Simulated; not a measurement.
The calculation used DFT PBE, scalar-relativistic, plane waves, PAW. Settings: cutoff 420 eV, Γ-centred meshes spaced at most about 0.3 Å⁻¹, and about 0.25 Å⁻¹ or finer for metals (2π included), Gaussian smearing. No spin polarisation.

These are static total energies at zero pressure.

Question: Which of these relaxed structures of BiP is the lowest in energy?
A.

```
CELL_PARAMETERS angstrom
4.90512 0.00000 0.00000
-2.45256 4.24796 0.00000
0.00000 0.00000 6.17341
ATOMIC_POSITIONS crystal
Bi 0.33333 0.66667 0.40577
Bi 0.66667 0.33333 0.90577
P 0.33333 0.66667 0.96737
P 0.66667 0.33333 0.46736
```

B.

```
CELL_PARAMETERS angstrom
2.79392 -5.66017 0.00000
2.79392 5.66017 0.00000
0.00000 0.00000 3.32467
ATOMIC_POSITIONS crystal
Bi 0.86627 0.13373 0.75000
Bi 0.13373 0.86627 0.25000
P 0.56584 0.43416 0.25000
P 0.43416 0.56584 0.75000
```

Answer: B. The other, A, lies 106 meV/atom higher. Forms: B Cmcm; A wurtzite type, P6_3mc. Counting P atoms around Bi (those within 1.25 times the shortest such distance or 1.15 times the sum of covalent radii): B has Bi 2; A has Bi 4. B holds P–P chains (shortest 2.23 Å); in A the shortest P–P distance is 4.19 Å. Both come from invented guesses. Even the lowest of the cells shown lies +0.08 eV/atom against the elements.

Weakly bound directions are ill-defined at this level, which has no dispersion term (Cmcm), and this can change margins and order among such cells. These runs have no spin–orbit coupling, which can matter for Bi. Cells relaxed within their symmetry can be saddle points. Some types were kept out of the candidates beforehand, so the set may lack a known form.
